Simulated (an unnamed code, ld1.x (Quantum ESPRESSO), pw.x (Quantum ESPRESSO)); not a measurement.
## protactinium: does the TM potential hold in the solid?

```json
{
  "Element": "Pa (Z = 91)",
  "Generator": "ld1.x (Quantum ESPRESSO) 7.5",
  "Type": "norm-conserving Troullier–Martins (Kleinman–Bylander form)",
  "Functional": "PBE",
  "Relativity": "scalar-relativistic",
  "Frozen core": "[Rn]",
  "Valence charge": "5",
  "Reference configuration": "5f2 6d1 7s2 7p0",
  "Partial waves": "7s (bound): rc 3.90 bohr; 7p (bound, empty): rc 4.20 bohr; 6d (bound): rc 2.85 bohr; 5f (bound): rc 1.30 bohr",
  "Local potential": "all-electron potential smoothed inside 3.95 bohr (lloc = -1)",
  "Core correction": "Bessel-smoothed model core inside 0.75 bohr"
}
```

Atomic tests: cutoffs needed: 110 Ry and 140 Ry (the cutoffs (Ry, on a coarse ladder) from which the occupation-weighted sum of valence levels, in a spherical-Bessel basis at the reference potential, stays within 10 and 1 mRy of its value at 400 Ry); ghost test: no extra level below or beside the all-electron valence levels (s, p, d, f tested) (spherical-Bessel basis up to 400 Ry, 20 bohr box); configuration tests: 4 of 7 tests not solved or not reliable.

Crystal test: bcc Pa in pw.x 7.5, no spin, 13³ k-points, Fermi–Dirac smearing 0.01 Ry, cutoffs 170/680 Ry. The reference is all-electron LAPW (unnamed code) with the same functional, mesh and smearing; V0 and B0 come from Birch–Murnaghan fits to the pressures at five volumes. Errors are pseudo minus all-electron; Δ is the rms difference of the E(V) curves that follow from these fits, minima aligned, over ±6 % about the mean V0. Mesh and smearing are coarse, so the numbers serve the comparison and aren't converged zero-temperature values; the lattice is a test structure that the element need not adopt.

```csv
V (Å³/atom),P all-electron (GPa),P pseudo (GPa)
23.947,4.08,-11.02
24.577,1.51,-11.66
25.207,-0.78,-12.28
25.837,-2.81,-12.86
26.467,-4.60,-13.39
```

All-electron: a0 = 3.683 Å (V0 = 24.98 Å³/atom), B0 = 88.9 GPa.

Pseudopotential: mean pressure error (GPa): -11.72. The pressure does not cross zero within the volumes sampled, so no fit is given. The largest radius (4.20 bohr) exceeds half the bond length (3.02 bohr), so the spheres overlap, which is one possible source of error among others. This is a poor potential for the solid. Atomic configuration tests: 4 of 7 tests not solved or not reliable. The logarithmic derivative shows an extra or strongly shifted pseudo pole above the reference energy (s near 0.60 Ry, p near 1.51 Ry).

Q: At the middle volume, how do free energy and pressure move when the wave cutoff is lowered (ecutrho kept at four times it)?

A:

| cutoff (Ry) | shift of F (meV/atom) | shift of P (GPa) |
| --- | --- | --- |
| 76 | +978.5 | -24.07 |
| 102 | +93.8 | -4.05 |
| 136 | +0.2 | +0.01 |

The run at the middle volume (84 k-points, 15 iterations) took about 2 min on one core of a shared host (Neoverse-V2, 32 threads, 247 GiB, load 21).
